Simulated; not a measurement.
The cell is Al4Sb3N, ordered on the zincblende lattice (I-42m) with 8 atoms a cell; cell and atoms were relaxed with r2SCAN. It is tetragonal, I-42m (No. 121); conventional cell a = 5.744 Å, c = 11.104 Å, 22.90 Å³ an atom. N has 4 Al at 1.95 Å; Al has 1 N at 1.95 Å and 3 Sb at 2.64–2.75 Å; Sb has 4 Al at 2.64 Å; Sb has 4 Al at 2.75 Å.

```cif
data_structure
_symmetry_space_group_name_H-M 'P 1'
_symmetry_Int_Tables_number 1
_cell_length_a 6.8791
_cell_length_b 6.8791
_cell_length_c 6.8791
_cell_angle_alpha 130.646
_cell_angle_beta 130.646
_cell_angle_gamma 72.375
_cell_volume 183.18
loop_
_atom_site_label
_atom_site_type_symbol
_atom_site_fract_x
_atom_site_fract_y
_atom_site_fract_z
_atom_site_occupancy
N1 N 0.00000 0.00000 0.00000 1
Al1 Al 0.70190 0.70190 0.61284 1
Sb1 Sb 0.25000 0.75000 0.50000 1
Al2 Al 0.91094 0.29810 0.00000 1
Sb2 Sb 0.50000 0.50000 0.00000 1
Al3 Al 0.08906 0.08906 0.38716 1
Sb3 Sb 0.75000 0.25000 0.50000 1
Al4 Al 0.29810 0.91094 0.00000 1
```

3 runs of the program on this cell differ in the functional (and in the settings that go with it). Levels are in eV from each run's valence top; v1 is the last filled band, c1 the first empty one.

Run A, mean stress 0.0 GPa (compression positive):

| point | v4 | v3 | v2 | v1 | c1 | c2 |
| --- | --- | --- | --- | --- | --- | --- |
| Γ | -2.44 | -0.33 | -0.33 | -0.31 | 0.38 | 1.86 |
| X | -0.85 | -0.33 | -0.21 | -0.11 | 0.69 | 3.04 |
| P | -1.14 | -1.14 | -0.29 | -0.16 | 1.49 | 2.68 |

Run B, mean stress -0.5 GPa (compression positive):

| point | v4 | v3 | v2 | v1 | c1 | c2 |
| --- | --- | --- | --- | --- | --- | --- |
| Γ | -2.56 | -0.38 | -0.38 | -0.36 | 0.57 | 2.09 |
| X | -0.92 | -0.37 | -0.19 | -0.13 | 0.92 | 3.35 |
| P | -1.18 | -1.18 | -0.33 | -0.18 | 1.77 | 2.95 |

Run C, mean stress +1.4 GPa (compression positive):

| point | v4 | v3 | v2 | v1 | c1 | c2 |
| --- | --- | --- | --- | --- | --- | --- |
| Γ | -2.34 | -0.34 | -0.30 | -0.30 | 0.05 | 1.55 |
| X | -0.84 | -0.31 | -0.18 | -0.09 | 0.40 | 2.63 |
| P | -1.11 | -1.11 | -0.27 | -0.14 | 1.25 | 2.25 |

Problem. Match the runs to PBE, r2SCAN, HSE06.

Solution. A is r2SCAN, B is HSE06, C is PBE. In order of the gap: PBE 0.05, r2SCAN 0.38, HSE06 0.57 eV. The stress vanishes for r2SCAN, which relaxed the cell.

(Calculated; spin-unpolarised; the phase may be known or hypothetical.)

Spin-orbit coupling is left out, which matters wherever the heavy atoms make up the band edges.

The stress of a hybrid is loosely converged in these runs.

Gaps or overlaps of about a tenth of an eV are at the limit of these meshes: between the points read a gap can be smaller or closed.

Wall time of the runs with 8 atoms in the input: PBE band structure, 13 s; r2SCAN single point, 18 s; PBE relaxation, 38 s; r2SCAN relaxation, 53 s; HSE06 single point, 3 min. They ran on 4 threads of Arm Neoverse V1. Launch command: `dft run input.yaml --threads 4 --pin off --max-ram 6451MiB --backend cpu --events-out ev --progress --plain --runs-dir out`. The times give a sense of scale, and aren't a controlled comparison. The hosts were shared, so the times are rough. The program was a development build.
